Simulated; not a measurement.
Computed with an electronic-structure code, DFT PBE, scalar-relativistic, plane waves, PAW. Settings: cutoff 420 eV, Γ-centred meshes spaced at most about 0.3 Å⁻¹, and about 0.25 Å⁻¹ or finer for metals (2π included), Gaussian smearing. No spin polarisation.

Each guess is relaxed in cell and atoms at zero pressure, on a coarse mesh first where it starts far from rest and then on a converged one. The steps can't lower the symmetry of the start, but it can rise. Energies are static (0 K, no zero-point motion).

Two unrelaxed guesses for GeCl3:

A.

```
Ge Cl
1.0
    -2.91865    2.91865    3.21666
     2.91865   -2.91865    3.21666
     2.91865    2.91865   -3.21666
Ge Cl
1 3
Cartesian
  0.0000 0.0000 3.2167
  0.0000 2.9187 1.6083
  2.9186 0.0000 1.6083
  0.0000 0.0000 0.0000
```

B.

```
Ge Cl
1.0
     4.90637    0.00000    0.00000
     0.00000    4.90637    0.00000
     0.00000    0.00000    4.90637
Ge Cl
1 3
Direct
  0.50000 0.50000 0.50000
  0.00000 0.50000 0.50000
  0.50000 0.00000 0.50000
  0.50000 0.50000 0.00000
```

Question: Do they relax into the same structure? If not, which is lower?

Answer: No. B ends lower, by 0.47 eV/atom. A: I4/mmm at 27.4 Å³/atom → I4/mmm at 24.8 Å³/atom; B: Pm-3m at 29.5 Å³/atom → Pm-3m (ReO3 type) at 29.6 Å³/atom. Counting Cl atoms around Ge (those within 1.25 times the shortest such distance or 1.15 times the sum of covalent radii), the end of A has Ge 2 and the end of B has Ge 6. End of A. Conventional cell: a = 6.219 Å, c = 5.125 Å. Ge has 2 Cl at 2.56 Å; Cl on a site of symmetry -4m2 is surrounded by 2 Cl at 2.56 Å; Cl on a site of symmetry 4/mmm has 2 Ge at 2.56 Å. End of B. Conventional cell: a = 4.912 Å. Ge has 6 Cl at 2.46 Å; around Cl lie 2 Ge at 2.46 Å.

Ends held by symmetry can be saddle points. Neither end is the lowest form computed: that has space group P6_3/mcm (No. 193) and lies 69 meV/atom below the better end. No dispersion correction is applied, so the spacing and binding between layers, chains or molecules are poorly described (I4/mmm), and this can change margins and order among such cells. In Pm-3m, I4/mmm an odd number of electrons in the primitive cell allows no gap without spin; a larger cell or a magnetic state could open one. A magnetic state wasn't ruled out in cells without spin, among them Pm-3m, I4/mmm. Some structure types and database cells were kept out of the candidates from the start, so a known form may be missing.
